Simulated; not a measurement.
Computed with DFT PBE, scalar-relativistic, plane waves, PAW. All cells share a 420 eV cutoff and Γ-centred k meshes spaced about 0.3 Å⁻¹ or finer (0.25 for metals, 2π included). No spin polarisation.

These are static total energies at zero pressure.

Two forms of Li₃Ge₄N were relaxed alike.

A.

```xyz
8
Lattice="6.6716 0.0000 0.0000 0.0000 3.1210 0.0000 -0.6443 0.0000 6.8976" Properties=species:S:1:pos:R:3 pbc="T T T"
Li    4.9167    1.5605    5.2513
Li    2.4858    0.0000    4.7434
Li    0.3404    0.0000    1.0649
Ge    1.7969    1.5605    2.5842
Ge    2.4942    1.5605    0.0575
Ge    4.7211    0.0000    3.0579
Ge    4.5034    0.0000    0.4246
N     3.4948    1.5605    3.5089
```

B.

```xyz
8
Lattice="7.0823 -1.4866 0.0000 7.0823 1.4866 0.0000 -1.7537 0.0000 6.7833" Properties=species:S:1:pos:R:3 pbc="T T T"
Li    4.5383    0.0000    3.5019
Li   12.9000    0.0000    0.9485
Li    2.7066    0.0000    0.0140
Ge   12.6501    0.0000    5.5802
Ge    9.9627    0.0000    5.2060
Ge    2.0981    0.0000    2.9541
Ge   -0.3823    0.0000    3.2697
N     6.0468    0.0000    2.2671
```

Question: Which is lower in energy, and by how much?

Answer: B is lower, by 12 meV/atom. A has space group Pm (No. 6), 18.0 Å³/atom and no gap on its mesh; B has space group Cm (No. 8), 17.9 Å³/atom and no gap. Counting Ge or Li atoms around N (for each partner element, those within 1.25 times its shortest distance or 1.15 times the sum of covalent radii, where it is the nearest in units of that sum or under 1.3), A has N 6 and B has N 5. A holds Ge–Ge chains (shortest 2.57 Å); B holds Ge–Ge units of three or more atoms (shortest 2.50 Å). Both come from trial cells of a structure search, whose lowest cell (P3m1, 16.6 Å³/atom) lies 109 meV/atom below the lower of the two.

For metals, differences of a few meV/atom aren't resolved. Cells relaxed within their symmetry can be saddle points. Some candidate types were left out of the draw beforehand, so a known form may be missing.

Time and hardware: 3 of the runs behind this (PBE cell relaxation; inputs of 8 atoms) needed 3.8 to 12 min of wall time each, on one thread of Intel Xeon at 2.7 GHz. Launch command: `dft run input.yaml --threads 1 --pin off --max-ram 2560MiB --backend cpu --events-out ev --progress --plain --runs-dir out`. The hosts were shared, so the times are rough. The program was a development build.
